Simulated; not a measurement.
**LaOF (PbFCl type): a single-point run**

Wanted: a converged single-point run for LaOF (PbFCl type), and a check of what comes out. The structure is shown as the input types it.

Computed with an electronic-structure code (Kohn-Sham DFT, with the functional, basis and potentials that each input names (as first typed), unless a step's input says otherwise).

2 further runs of the same task are left out: 2 that didn't finish.

### Step 1. The system as given

Symmetry: P4/nmm, No. 129, tetragonal system. The conventional cell has a = 4.040 Å, b = 4.040 Å, c = 6.018 Å, α = 90.00°, β = 90.00°, γ = 90.00°. La (site symmetry 4mm) has 4 O at 2.37 Å and 1 F at 2.42 Å as nearest neighbours. O (site symmetry -4m2) has 4 La at 2.37 Å as nearest neighbours. F (site symmetry 4mm) is surrounded by 1 La at 2.42 Å.

As a file:

```
CELL_PARAMETERS angstrom
4.04029 0.00000 0.00000
0.00000 4.04029 0.00000
0.00000 0.00000 6.01846
ATOMIC_POSITIONS crystal
La 0.50000 0.00000 0.20514
La 0.00000 0.50000 0.79486
O 0.00000 0.00000 0.00000
O 0.50000 0.50000 0.00000
F 0.50000 0.00000 0.60795
F 0.00000 0.50000 0.39205
```

### Step 2. The run

Contents of input.yaml:

```yaml
crystal:
  lattice:
    - [4.0402892615, 0.0, 0.0]
    - [0.0, 4.0402892615, 0.0]
    - [0.0, 0.0, 6.0184610688]
  atoms:
    - { symbol: La, position: [0.5, 0.0, 0.2051379086] }
    - { symbol: La, position: [0.0, 0.5, 0.7948620914] }
    - { symbol: O, position: [0.0, 0.0, 0.0] }
    - { symbol: O, position: [0.5, 0.5, 0.0] }
    - { symbol: F, position: [0.5, 0.0, 0.6079495055] }
    - { symbol: F, position: [0.0, 0.5, 0.3920504945] }
basis:
  ecutwfc: 420
  ecutrho_ratio: 4
kpoints:
  mp_grid: { grid: [6, 6, 4] }
hamiltonian:
  xc: pbe
  hubbard: { sites: [{ species: La, l: f, u_eff: 40.0 }] }
scf:
  occupations: { method: gaussian, width: 0.05 }
  max_iter: 50
output:
  forces: true
  stress: true
magnetization:
  noncollinear: true
  spin_orbit: true
```

On the command line:

```sh
> dft run input.yaml --threads 4 --pin off --max-ram 8192MiB --backend cpu --events-out ev --progress --plain --runs-dir out
```

Q: Will this input give a usable result? If not, why, and what should change?

This run ends as converged. That alone doesn't make the input a sound one.

In the input, hamiltonian.hubbard.sites is [{species: La, l: f, u_eff: 40.0}]. The Hubbard parameter is far from any physical value.

Run again and compare: delete hamiltonian.hubbard.sites.

Timing: of two timed runs behind this (inputs of 6 atoms), the shorter took 31 s of wall time and the longer 1.7 min, on 4 threads of Arm Neoverse V1. The hosts were shared, and the program was a development build.
